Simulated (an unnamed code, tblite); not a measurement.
# AlBAs$_{2}$ with GFN2-xTB from a Python script

These are simulated results from tblite 0.8.0, not measurements. The cell was built from a prototype and was relaxed with r2SCAN in plane waves (unnamed code). It may be hypothetical. All runs are without spin polarisation.

The symmetry is P-4m2 (No. 115, tetragonal); a = 3.661 Å, c = 5.413 Å in the conventional setting, 18.14 Å³ an atom. B has 4 As at 2.16 Å; As has 2 B at 2.16 Å and 2 Al at 2.40 Å; Al has 4 As at 2.40 Å.

tblite solves periodic systems at the zone centre alone, so the script builds a cluster of 3×3×2 conventional cells (72 atoms), which folds in a coarse mesh of k points.

Input script:

```python
import json
from ase import Atoms
from ase.build import make_supercell
from ase.units import Bohr, GPa, Hartree
from tblite.interface import Calculator

atoms = Atoms(['B', 'As', 'Al', 'As'],
              cell=[[3.66088354, 0.0, 0.0], [0.0, 3.66088354, 0.0], [0.0, 0.0, 5.4129838]],
              scaled_positions=[[0.0, 0.0, 0.0], [0.0, 0.5, 0.21286939], [0.5, 0.5, 0.5], [0.5, 0.0, 0.78713061]],
              pbc=True)
cluster = make_supercell(atoms, [[3, 0, 0], [0, 3, 0], [0, 0, 2]])
calc = Calculator('GFN2-xTB', cluster.numbers, cluster.positions / Bohr, lattice=cluster.cell[:] / Bohr, periodic=cluster.pbc)
calc.set('temperature', 0.02 / Hartree)
calc.set('max-iter', 150)
res = calc.singlepoint()
levels = res.get('orbital-energies') * Hartree
nv = round(res.get('orbital-occupations').sum() / 2)
cells = len(cluster) // len(atoms)
out = {'energy_per_cell': res.get('energy') * Hartree / cells, 'homo': levels[nv - 1], 'lumo': levels[nv],
       'stress': (-res.get('virial') * Hartree / cluster.get_volume() / GPa).tolist(), 'charges': res.get('charges')[:len(atoms)].tolist(), 'electrons': 2 * nv / cells}
json.dump(out, open('results.json', 'w'))
for key, value in out.items():
    print(key, value)
```

Command: `python run.py`.

The log:

```
------------------------------------------------------------
  cycle        total energy    energy error   density error
------------------------------------------------------------
      1     -121.8516899211  -1.2254289E+02   3.7239444E-01
      2     -124.1132459393  -2.2615560E+00   2.9922805E-01
      3     -125.3024227932  -1.1891769E+00   1.6183882E-01
      4     -125.1834660938   1.1895670E-01   1.4363355E-01
      5     -124.7391585056   4.4430759E-01   1.1333548E-01
      6     -125.5960697796  -8.5691127E-01   7.2795508E-02
      7     -124.9917060831   6.0436370E-01   9.1887152E-02
      8     -125.7022013487  -7.1049527E-01   1.2559512E-02
      9     -125.6947145816   7.4867671E-03   1.2471042E-02
     10     -125.7056260009  -1.0911419E-02   7.0489166E-03
     11     -125.7087975401  -3.1715392E-03   1.8723620E-03
     12     -125.7089192732  -1.2173302E-04   1.2076158E-03
     13     -125.7089595018  -4.0228591E-05   3.5573368E-04
     14     -125.7089588477   6.5407973E-07   2.4411799E-04
     15     -125.7089581744   6.7328942E-07   2.2595066E-04
     16     -125.7089601653  -1.9909257E-06   1.6633749E-04
     17     -125.7089602087  -4.3411248E-08   1.6500804E-04
     18     -125.7089621893  -1.9805348E-06   7.5691983E-05
     19     -125.7089623161  -1.2687211E-07   6.0606111E-05
     20     -125.7089623238  -7.6816065E-09   3.0902545E-05
     21     -125.7089623255  -1.6986803E-09   4.2857907E-06
------------------------------------------------------------

energy_per_cell -190.0397278090078
homo -9.107043567597083
lumo -8.315953290920133
stress [[5.554999670124292, 1.068770833412431e-06, 6.225783682350674e-07], [1.0687708334116716e-06, 5.5549805688831375, 1.8450053791562194e-06], [6.225783677749241e-07, 1.8450053789339385e-06, 5.588759598037226]]
charges [0.2499610264038885, -0.21701673941659927, 0.1840673124655806, -0.21701909697006858]
electrons 16.0
```

The cycle table is in hartree for the whole cluster, and the lines after it are in eV (the energy for one cell). The printed stress is in GPa and positive in compression, and the pressure is its mean diagonal.

GFN2-xTB gives a gap of 0.79 eV. On the same cell, plane-wave PBE (unnamed code, 8×8×6 k points and the special points) gives a gap of 0.69 eV and r2SCAN a gap of 0.95 eV; on shared hosts these took about 6.9 and 12 core-seconds on the 4-atom cell. Semilocal gaps usually lie below measured ones. xTB was fitted to molecules, so gaps, charges and pressures of solids can be far off, and the gap also depends on the size of the cluster.

The same script was run on cells scaled at fixed shape and fractional coordinates:

```tsv
volume (Å³/atom)	energy (meV/atom)	pressure (GPa, positive in compression)	gap (eV)
15.96	178.5	22.58	0.55
17.05	60.6	12.61	0.69
18.14	0.0	5.57	0.79
19.22	-20.0	0.51	0.86
20.31	-10.6	-3.09	0.89
```

A Birch-Murnaghan fit puts the minimum at 19.37 Å³/atom, 6.8 % above the given cell, with a bulk modulus of 72.7 GPa at fixed shape.

xTB was fitted mostly to molecules, and a small cluster samples few k points, so gaps, pressures and kinks along a curve can be far from a solid's.

Spin-orbit coupling is left out.
